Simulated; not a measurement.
A trial cell of Si₃GeO₈, before relaxation:

```
Si Ge O
1.0
     3.64856    2.10650    2.97904
    -3.64856    2.10650    2.97904
     0.00000   -4.21300    2.97904
Si Ge O
3 1 8
Cartesian
  1.8243 1.0532 1.4895
  -1.8243 1.0532 1.4895
  0.0000 -2.1065 1.4895
  0.0000 0.0000 4.4686
  1.8243 -0.2806 5.4865
  0.0000 0.0000 1.4147
  -0.6691 1.7202 5.4865
  -1.1551 -1.4396 5.4865
  -1.8243 0.2806 3.4506
  0.0000 0.0000 7.5224
  0.6691 -1.7202 3.4506
  1.1551 1.4396 3.4506
```

Method: DFT PBE, scalar-relativistic, plane waves, PAW. Cutoff 420 eV, Gaussian smearing, Γ-centred meshes. Cell and atoms relax first on a coarse mesh and then on a converged one. In between, the cell is made exact in the group found at 0.06 Å. The steps can't lower the symmetry of their start. No spin polarisation.

A guess keeps its type if space group and coordination stay and the shape of the cell changes little (axis ratios within about 15 %, angles within 6°); the volume may change.

Problem. Does it keep its structure type, or change into something else?

Solution. It keeps its type. The symmetry stays R-3 (No. 148). The volume per atom shrinks by 31.2 %, from 11.4 to 7.9 Å³. The shortest distance goes from 2.11 Å (Ge–O and Si–O) to 1.79 Å (Si–O). The ratio c/a of the conventional cell changes by a factor of 0.96. Counting neighbours within 15 % of an atom's shortest distance, the start has Ge 6, O 3, Si 6 and the end Ge 6, O 3, Si 6.

The last run used a 6×6×6 mesh for its 12-atom cell and Gaussian smearing of 0.02 eV. A structure relaxed within its symmetry needn't be a true minimum. Another cell of Si3GeO8 relaxed alike, in P-4, lies 0.47 eV/atom lower, so this cell isn't the stable form at this level.

Wall time of the runs with 12 atoms in the input, where recorded: PBE single point, 2.5 s; PBE cell relaxation (4 runs), 10 to 44 s each. They ran on one thread of AMD EPYC 9R45 (Zen 5). Launch command: `dft run input.yaml --threads 1 --pin off --max-ram 2560MiB --backend cpu --events-out ev --progress --plain --runs-dir out`. Each time covers all that its run computed. The hosts were shared, and the program was a development build.
